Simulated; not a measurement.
# As, bcc: geometry optimisation

Computed with an electronic-structure code, DFT, PBE, plane waves (420 eV) with PAW, scalar-relativistic.

k-point mesh 13×13×13, Fermi-Dirac smearing 0.1 eV, no spin polarisation. Cell and atoms relax.

Starting structure:

```cif
data_structure
_symmetry_space_group_name_H-M 'P 1'
_symmetry_Int_Tables_number 1
_cell_length_a 2.8754
_cell_length_b 2.8754
_cell_length_c 2.8754
_cell_angle_alpha 109.471
_cell_angle_beta 109.471
_cell_angle_gamma 109.471
_cell_volume 18.30
loop_
_atom_site_label
_atom_site_type_symbol
_atom_site_fract_x
_atom_site_fract_y
_atom_site_fract_z
_atom_site_occupancy
As1 As 0.00000 0.00000 0.00000 1
```

What cell does the relaxation end in?

Im-3m with a = 3.364 Å; 19.04 Å³ per atom against 18.30 at the start (4.0 %).

How much energy does the relaxation gain?

7.6 meV per atom.

The PBE relaxation behind this needed 8.6 s on one thread of Intel Xeon Platinum 8259CL (Skylake/Cascade Lake). The host was shared, and the program was a development build.
